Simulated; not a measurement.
SrZn2As2 built on the CaAl2Si2 prototype was relaxed with 4 functionals in a plane-wave code, cell and atoms free, the symmetry of the start kept (meshes: PBE 12×12×4, r2SCAN 6×6×4, PBEsol 6×6×4, LDA 6×6×4). Values at 0 K without nuclear motion; spin polarisation is off, and the phase may be a hypothetical one.

The PBEsol result:
```
Sr Zn As
1.0
     4.18302    0.00000    0.00000
    -2.09151    3.62260    0.00000
     0.00000    0.00000    7.18129
Sr Zn As
1 2 2
Direct
  0.00000 0.00000 0.00000
  0.33333 0.66667 0.62912
  0.66667 0.33333 0.37088
  0.33333 0.66667 0.27021
  0.66667 0.33333 0.72979
```

Space group P-3m1 (No. 164), trigonal; conventional cell a = 4.183 Å, c = 7.181 Å, 21.76 Å³ an atom. Around Sr lie 6 As at 3.10 Å; around Zn lie 4 As at 2.52–2.58 Å; around As lie 4 Zn at 2.52–2.58 Å and 3 Sr at 3.10 Å.

Q: Order the functionals by the relaxed volume, smallest first.
A. LDA
B. PBE
C. r2SCAN
D. PBEsol

A: A (20.99 Å³/atom), D (21.76 Å³/atom), C (22.37 Å³/atom), B (22.94 Å³/atom).

Q: How does the cell change with LDA?

A: a = 4.134 Å, c = 7.091 Å; the volume differs by -3.6 % from PBEsol's. Sr has 6 As at 3.06 Å; Zn has 4 As at 2.49–2.55 Å; As has 4 Zn at 2.49–2.55 Å and 3 Sr at 3.06 Å.

Q: How does the cell change with r2SCAN?

A: a = 4.216 Å, c = 7.267 Å; the volume differs by +2.8 % from PBEsol's. Sr has 6 As at 3.14 Å; Zn has 4 As at 2.54–2.59 Å; As has 4 Zn at 2.54–2.59 Å and 3 Sr at 3.14 Å.

Q: Held at the r2SCAN cell, what mean stress do LDA and PBE find, and does its sign point to their own minimum?

A: Yes. LDA -3.77 GPa, and its relaxed volume is -6.2 % from r2SCAN's; PBE +1.59 GPa, and its relaxed volume is +2.5 % from r2SCAN's. Compression counts positive, so a positive stress asks for a larger cell.

Wall times with 5 atoms in the input: LDA single point, 9.8 s; PBE band structure, 12 s; PBEsol relaxation, 15 s; LDA relaxation, 20 s; r2SCAN relaxation, 31 s; PBE relaxation, 68 s. They ran on 4 threads of AMD EPYC 7R43 (Zen 3). Launch command: `dft run input.yaml --threads 4 --pin off --max-ram 7372MiB --backend cpu --events-out ev --progress --plain --runs-dir out`. This isn't a like-for-like benchmark. The hosts were shared, so the times are rough. The program was a development build.
